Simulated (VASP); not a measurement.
# GaN (P6_3mc) in VASP: further runs

The runs below take GaN through relaxation of cell and atoms, with PBEsol.

Everything below comes from runs of VASP 6.6.1. Logs are shortened: lines on timing, memory, paths and dates and some standing lists are left out, and cuts for length are marked.

## (1) Starting point

The structure is hexagonal, space group P6_3mc (No. 186). The conventional cell has a = 3.189 Å, b = 3.189 Å, c = 5.138 Å, α = 90.00°, β = 90.00°, γ = 120.00°. Ga (site symmetry 3m) is surrounded by 4 N at 1.93 to 1.95 Å. Around N (site symmetry 3m) lie 4 Ga at 1.93 to 1.95 Å.

The cell was built by a generator and needn't be a form met in nature.

## (2) Relaxation of cell and atoms, PBEsol

INCAR reads:

```
ALGO = Normal
EDIFF = 1E-6
EDIFFG = -0.01
ENCUT = 600
GGA = PS
IBRION = 2
ISIF = 3
ISMEAR = 0
LASPH = T
LCHARG = F
LREAL = F
LWAVE = F
NELM = 80
NSW = 90
PREC = Accurate
SIGMA = 0.03
```

KPOINTS reads:

```
k-points
0
Gamma
  12 12 5
```

POSCAR reads:

```
GaN
1.0
    3.1886268500      0.0000000000      0.0000000000
   -1.5943134200      2.7614318500      0.0000000000
    0.0000000000      0.0000000000      5.1380845300
Ga N
2 2
Direct
    0.3333333300      0.6666666700      0.0000000000
    0.6666666700      0.3333333300      0.5000000000
    0.3333333300      0.6666666700      0.3750000000
    0.6666666700      0.3333333300      0.8750000000
```

Potentials or basis: VASP PAW PBE potentials, release 64 (Ga_d, N).

Started as:

```sh
cat potpaw_PBE.64/Ga_d/POTCAR potpaw_PBE.64/N/POTCAR > POTCAR
mpirun -np 1 vasp_std > vasp.out
```

OUTCAR:

```text
EDIFF = 1E-6
   EDIFFG = -0.01
   ENCUT = 600
   GGA = PS
   IBRION = 2
   ISIF = 3
   ISMEAR = 0
   LASPH = T
   LREAL = F
   NELM = 80
   NSW = 90
   PREC = Accurate

 ion  position               nearest neighbor table
   1  0.333  0.667  0.000-   3 1.93   4 1.95   4 1.95   4 1.95
   2  0.667  0.333  0.500-   4 1.93   3 1.95   3 1.95   3 1.95
   3  0.333  0.667  0.375-   1 1.93   2 1.95   2 1.95   2 1.95
   4  0.667  0.333  0.875-   2 1.93   1 1.95   1 1.95   1 1.95

  LATTYP: Found a hexagonal cell.
 ALAT       =     3.1886268500
 C/A-ratio  =     1.6113784308

  Lattice vectors:

 A1 = (   3.1886268500,   0.0000000000,   0.0000000000)
 A2 = (  -1.5943134200,   2.7614318500,   0.0000000000)
 A3 = (   0.0000000000,   0.0000000000,   5.1380845300)

Analysis of symmetry for initial positions (statically):
=====================================================================
 Subroutine PRICEL returns:
 Original cell was already a primitive cell.

 Routine SETGRP: Setting up the symmetry group for a
 hexagonal supercell.

 Subroutine GETGRP returns: Found 12 space group operations
 (whereof  6 operations were pure point group operations)
 out of a pool of 24 trial point group operations.

The static configuration has the point symmetry C_3v.
 The point group associated with its full space group is C_6v.

Analysis of symmetry for dynamics (positions and initial velocities):
=====================================================================
 Subroutine PRICEL returns:
 Original cell was already a primitive cell.

 Routine SETGRP: Setting up the symmetry group for a
 hexagonal supercell.

 Subroutine GETGRP returns: Found 12 space group operations
 (whereof  6 operations were pure point group operations)
 out of a pool of 24 trial point group operations.

The dynamic configuration has the point symmetry C_3v.
 The point group associated with its full space group is C_6v.

 Subroutine INISYM returns: Found 12 space group operations
 (whereof  6 operations are pure point group operations),
 and found     1 'primitive' translations

----------------------------------------------------------------------------------------

                                     Primitive cell

  volume of cell :      45.2417

  direct lattice vectors                    reciprocal lattice vectors
     3.188626850  0.000000000  0.000000000     0.313614621  0.181065485  0.000000000
    -1.594313420  2.761431850  0.000000000     0.000000000  0.362130972  0.000000000
     0.000000000  0.000000000  5.138084530     0.000000000  0.000000000  0.194625058

  length of vectors
     3.188626850  3.188626843  5.138084530     0.362130971  0.362130972  0.194625058

  position of ions in fractional coordinates (direct lattice)
     0.333333330  0.666666670  0.000000000
     0.666666670  0.333333330  0.500000000
     0.333333330  0.666666670  0.375000000
     0.666666670  0.333333330  0.875000000

  ion indices of the primitive-cell ions
   primitive index   ion index
                 1           1
                 2           2
                 3           3
                 4           4

----------------------------------------------------------------------------------------

 KPOINTS: k-points

Automatic generation of k-mesh.
 Grid dimensions read from file:
 generate k-points for:   12   12    5

 Generating k-lattice:

  Cartesian coordinates                     Fractional coordinates (reciprocal lattice)
     0.026134552  0.015088790  0.000000000     0.083333333  0.000000000  0.000000000
     0.000000000  0.030177581  0.000000000     0.000000000  0.083333333  0.000000000
     0.000000000  0.000000000  0.038925012     0.000000000  0.000000000  0.200000000

  Length of vectors
     0.030177581  0.030177581  0.038925012

  Shift w.r.t. Gamma in fractional coordinates (k-lattice)
     0.000000000  0.000000000  0.000000000

 Subroutine IBZKPT returns following result:
 ===========================================

 Found     57 irreducible k-points:

 Following reciprocal coordinates:
            Coordinates               Weight
  0.000000  0.000000  0.000000      1.000000
  0.083333  0.000000  0.000000      6.000000
  0.166667  0.000000  0.000000      6.000000
  0.250000  0.000000  0.000000      6.000000
  0.333333  0.000000  0.000000      6.000000
  0.416667  0.000000  0.000000      6.000000
[... 16 lines left out ...]
  0.250000  0.000000  0.200000     12.000000
  0.333333  0.000000  0.200000     12.000000
 [... further k-points ...]
   k-points           NKPTS =     57   k-points in BZ     NKDIM =     57   number of bands    NBANDS=     22
   number of dos      NEDOS =    301   number of ions     NIONS =      4
   total plane-waves  NPLWV =  32928
   dimension x,y,z NGX =    28 NGY =   28 NGZ =   42
   dimension x,y,z NGXF=    56 NGYF=   56 NGZF=   84
   ions per type =               2   2
   NGX,Y,Z   is equivalent  to a cutoff of  14.60, 14.60, 13.59 a.u.
   NGXF,Y,Z  is equivalent  to a cutoff of  29.20, 29.20, 27.18 a.u.
 SYSTEM =  unknown system
   PREC   = accura    normal or accurate (medium, high low for compatibility)
   ISTART =      0    job   : 0-new  1-cont  2-samecut
   ICHARG =      2    charge: 1-file 2-atom 10-const
   ISPIN  =      1    spin polarized calculation?
   LNONCOLLINEAR =      F non collinear calculations
   LSORBIT =      F    spin-orbit coupling
   LASPH  =      T    aspherical Exc in radial PAW
   ENCUT  =  600.0 eV  44.10 Ry    6.64 a.u.   6.37  6.37 10.26*2*pi/ulx,y,z
   NELM   =     80;   NELMIN=  2; NELMDL= -5     # of ELM steps
   EDIFF  = 0.1E-05   stopping-criterion for ELM
   LREAL  =      F    real-space projection
   EDIFFG = -.1E-01   stopping-criterion for IOM
   NSW    =     90    number of steps for IOM
   IBRION =      2    ionic relax: 0-MD 1-quasi-New 2-CG
   NFREE  =      1    steps in history (QN), initial steepest desc. (CG)
   ISIF   =      3    stress and relaxation
   ISYM   =      2    0-nonsym 1-usesym 2-fastsym
   POTIM  = 0.5000    time-step for ionic-motion
   TEBEG  =    0.0;   TEEND  =   0.0 temperature during run
   PSTRESS=    0.0 pullay stress
   NELECT =      36.0000    total number of electrons
   NUPDOWN=      -1.0000    fix difference up-down
   EMIN   =  10.00;   EMAX   =-10.00  energy-range for DOS
   EFERMI =   0.00;   METHOD = LEGACY
   ISMEAR =     0;   SIGMA  =   0.03  broadening in eV -4-tet -1-fermi 0-gaus
   EFERMI_NEDOS =   21; number of points for ismear=-14 and -15
   IALGO  =     38    algorithm
   IMIX   =      4    mixing-type and parameters
     AMIX     =   0.40;   BMIX     =  1.00
     AMIX_MAG =   1.60;   BMIX_MAG =  1.00
  volume/ion in A,a.u.               =      11.31        76.33
  Fermi-wavevector in a.u.,A,eV,Ry     =   1.517036  2.866782 31.312427  2.301398
  Thomas-Fermi vector in A             =   2.626345
   LORBIT       =      0    0 simple, 1 ext, 2 COOP (PROOUT), +10 PAW based schemes
   GGA     = PS    functional components
   LHFCALC =     F    Hartree Fock is set to
   AEXX    =    0.0000 exact exchange contribution
   IVDW    =     0    specifies the selected vdW correction
   LEPSILON=     F    determine dielectric tensor
   LRPA    =     F    only Hartree local field effects (RPA)
 conjugate gradient relaxation of ions
 non-spin polarized calculation
 Gauss-broadening in eV      SIGMA  =   0.03
  energy-cutoff  :      600.00
  volume of cell :       45.24
 maximum number of plane-waves:      1529
 NGX is ok and might be reduce to    28
   NGX = 13   NGY = 13   NGZ = 21

--------------------------------------- Ionic step        1  -------------------------------------------

 number of electron      35.9999999 magnetization

 Free energy of the ion-electron system (eV)
  ---------------------------------------------------
  ext. energy  EPLUGINS =         0.00000000
  ---------------------------------------------------
  free energy    TOTEN  =       -26.26417714 eV

  energy without entropy =      -26.26417714  energy(sigma->0) =      -26.26417714

------------------------ aborting loop because EDIFF is reached ----------------------------------------

  FORCE on cell =-STRESS in cart. coord.  units (eV):
  Direction    XX          YY          ZZ          XY          YZ          ZX
  --------------------------------------------------------------------------------------
  -------------------------------------------------------------------------------------
  Total       -0.3026729     -0.3026729      1.2102600     -0.0000000      0.0000000      0.0000000
  in kB      -10.7187668    -10.7187668     42.8597864     -0.0000000      0.0000000      0.0000000
  external PRESSURE =       7.1407509 kB  Pullay stress =       0.0000000 kB

 VOLUME and BASIS-vectors are now :
 -----------------------------------------------------------------------------
  energy-cutoff  :      600.00
  volume of cell :       45.24
      direct lattice vectors                 reciprocal lattice vectors
     3.188626850  0.000000000  0.000000000     0.313614621  0.181065485  0.000000000
    -1.594313420  2.761431850  0.000000000     0.000000000  0.362130972  0.000000000
     0.000000000  0.000000000  5.138084530     0.000000000  0.000000000  0.194625058
[... 115 lines left out ...]
 POSITION                                       TOTAL-FORCE (eV/Angst)
 -----------------------------------------------------------------------------------
     -0.00000      1.83750      5.17101        -0.000000      0.000000      0.016488
      1.59132      0.91875      2.58268         0.000000     -0.000000      0.016488
     -0.00000      1.83750      1.94690        -0.000000      0.000000     -0.016488
      1.59132      0.91875      4.53524        -0.000000      0.000000     -0.016488
 -----------------------------------------------------------------------------------
    total drift:                               -0.000011      0.000006     -0.002569

  FREE ENERGIE OF THE ION-ELECTRON SYSTEM (eV)
  ---------------------------------------------------
  free  energy   TOTEN  =       -26.2717279986 eV

  energy  without entropy=      -26.2717279986  energy(sigma->0) =      -26.27172800

--------------------------------------- Ionic step        5  -------------------------------------------

 number of electron      35.9999995 magnetization

 Free energy of the ion-electron system (eV)
  ---------------------------------------------------
  ext. energy  EPLUGINS =         0.00000000
  ---------------------------------------------------
  free energy    TOTEN  =       -26.27182412 eV

  energy without entropy =      -26.27182412  energy(sigma->0) =      -26.27182412

 E-fermi :   5.3870     XC(G=0): -11.9385

 val. band max:        5.2546149200   @ k =   0.0000   0.0000   0.0000
 cond. band min:       7.1646150343   @ k =   0.0000   0.0000   0.0000
 fundamental gap:      1.9100001143
 Fermi energy:         5.3869758574

 k-point     1 :       0.0000    0.0000    0.0000
  band No.  band energies     occupation
      1     -10.7776      2.00000
      2      -9.8021      2.00000
      3      -8.1496      2.00000
      4      -8.1344      2.00000
      5      -8.1344      2.00000
      6      -8.0712      2.00000
[... 14 lines left out ...]
     21      14.3894      0.00000
     22      15.0805      0.00000
[... 552 lines left out ...]
  band No.  band energies     occupation
      1      -9.9537      2.00000
      2      -9.6565      2.00000
      3      -8.0870      2.00000
      4      -8.0458      2.00000
      5      -8.0011      2.00000
      6      -7.9268      2.00000
[... 14 lines left out ...]
     21      12.3039      0.00000
     22      13.4369      0.00000

 [... further k-points ...]
[... 5 lines left out ...]
  --------------------------------------------------------------------------------------
  -------------------------------------------------------------------------------------
  Total       -0.0258473     -0.0258473      0.0298930     -0.0000000      0.0000000      0.0000000
  in kB       -0.9121620     -0.9121620      1.0549365     -0.0000000      0.0000000      0.0000000
  external PRESSURE =      -0.2564625 kB  Pullay stress =       0.0000000 kB

 VOLUME and BASIS-vectors are now :
 -----------------------------------------------------------------------------
  energy-cutoff  :      600.00
  volume of cell :       45.40
      direct lattice vectors                 reciprocal lattice vectors
     3.181391895 -0.000000000 -0.000000000     0.314327827  0.181477255 -0.000000000
    -1.590695943  2.755166195  0.000000000     0.000000000  0.362954511 -0.000000000
     0.000000000  0.000000000  5.179512322    -0.000000000 -0.000000000  0.193068370

 POSITION                                       TOTAL-FORCE (eV/Angst)
 -----------------------------------------------------------------------------------
     -0.00000      1.83678      5.17472        -0.000000      0.000000      0.006905
      1.59070      0.91839      2.58496         0.000000      0.000000      0.006905
     -0.00000      1.83678      1.94711        -0.000000     -0.000000     -0.006905
      1.59070      0.91839      4.53687         0.000000     -0.000000     -0.006905
 -----------------------------------------------------------------------------------
    total drift:                               -0.000011      0.000006     -0.001627

  FREE ENERGIE OF THE ION-ELECTRON SYSTEM (eV)
  ---------------------------------------------------
  free  energy   TOTEN  =       -26.2718241218 eV

  energy  without entropy=      -26.2718241218  energy(sigma->0) =      -26.27182412

 reached required accuracy - stopping structural energy minimisation
```

Wall time 3.5 min (1 thread of Intel Xeon Platinum 8488C (Sapphire Rapids), shared host); peak memory 0.22 GiB.

Results:

| Property | Result |
| --- | --- |
| Free energy | -26.2718 eV |
| Relaxed volume | 11.35 Å³/atom |
| Relaxed cell | a = 3.181 Å, b = 3.181 Å, c = 5.180 Å, α = 90.00°, β = 90.00°, γ = 120.00° |
| Space group after relaxing (to 0.05 Å) | P6_3mc (No. 186) |
| Energy gained by relaxing | 1.9 meV/atom |
| Ionic steps | 5 |
| Pressure after relaxing | 0.0 GPa |
| Largest force after relaxing | 0.007 eV/Å |
| Band gap on the k mesh | 1.91 eV, direct |

Forces in eV/Å, atoms in the order of the input:
```
Ga   0.000  0.000  0.007
Ga   0.000  0.000  0.007
N    0.000  0.000 -0.007
N    0.000  0.000 -0.007
```

The path:
| step | energy change (eV) | largest force (eV/Å) | pressure (GPa) | volume (Å³) |
| --- | --- | --- | --- | --- |
| 1 | 0.0000 | 0.2231 | 0.71 | 45.24 |
| 2 | -0.0019 | 0.2083 | -0.62 | 45.57 |
| 3 | -0.0076 | 0.0214 | -0.09 | 45.41 |
| 4 | -0.0076 | 0.0165 | -0.01 | 45.41 |
| 5 | -0.0076 | 0.0069 | -0.03 | 45.40 |

Final structure:
```cif
data_structure
_symmetry_space_group_name_H-M 'P 1'
_symmetry_Int_Tables_number 1
_cell_length_a 3.1814
_cell_length_b 3.1814
_cell_length_c 5.1795
_cell_angle_alpha 90.000
_cell_angle_beta 90.000
_cell_angle_gamma 120.000
_cell_volume 45.40
loop_
_atom_site_label
_atom_site_type_symbol
_atom_site_fract_x
_atom_site_fract_y
_atom_site_fract_z
_atom_site_occupancy
Ga1 Ga 0.33333 0.66667 0.99907 1
Ga2 Ga 0.66667 0.33333 0.49907 1
N1 N 0.33333 0.66667 0.37593 1
N2 N 0.66667 0.33333 0.87593 1
```

Caveat: the PAW data sets were made with another functional, which shifts forces and pressure a little.

## (3) Relaxation of cell and atoms, PBEsol

This run uses another cell than the first one, of 11.35 Å³/atom, 1.003 times its volume.

Edit INCAR of step 2 so:

```diff
@@ -1,4 +1,4 @@
 ALGO = Normal
-EDIFF = 1E-6
-EDIFFG = -0.01
+EDIFF = 1E-7
+EDIFFG = -0.005
 ENCUT = 600
```

KPOINTS is that of step 2.

POSCAR reads:

```
GaN                                     
1.0
    3.1813918953     -0.0000000000     -0.0000000000
   -1.5906959427      2.7551661955      0.0000000000
    0.0000000000      0.0000000000      5.1795123222
  Ga              N             
     2     2
Direct
     0.3333333300000021    0.6666666699999979    0.9990741462977327
     0.6666666699999979    0.3333333300000021    0.4990741462977327
     0.3333333300000021    0.6666666699999979    0.3759258537022673
     0.6666666699999979    0.3333333300000021    0.8759258537022673
```

Potentials or basis: VASP PAW PBE potentials, release 64 (Ga_d, N).

Started as:

```sh
cat potpaw_PBE.64/Ga_d/POTCAR potpaw_PBE.64/N/POTCAR > POTCAR
mpirun -np 1 vasp_std > vasp.out
```

Wall time 3.5 min (1 thread of Intel Xeon Platinum 8488C (Sapphire Rapids), shared host); peak memory 0.22 GiB.

Results (log left out):

```yaml
Free_energy: -26.2721 eV
Energy_gained_by_relaxing: 0.0 meV/atom
Ionic_steps: 5
Pressure_after_relaxing: 0.0 GPa
Band_gap_on_the_k_mesh: 1.91 eV, direct
```

Final structure:
```
Ga N
1.0
     3.18030    0.00000    0.00000
    -1.59015    2.75422    0.00000
     0.00000    0.00000    5.18284
Ga N
2 2
Cartesian
  0.0000 1.8361 5.1787
  1.5901 0.9181 2.5873
  0.0000 1.8361 1.9477
  1.5901 0.9181 4.5391
```

Levels at points of the mesh, in eV from the valence-band top:
```csv
k point,band 15,band 16,band 17,band 18,band 19,band 20,band 21,band 22
"(0.00, 0.00, 0.00)",-1.05,-0.05,0.00,0.00,1.91,4.23,9.12,9.83
"(0.50, 0.00, 0.00)",-4.28,-2.79,-2.26,-1.02,4.95,5.53,5.95,8.59
```

Caveat: the PAW data sets were made with another functional, which shifts forces and pressure a little.
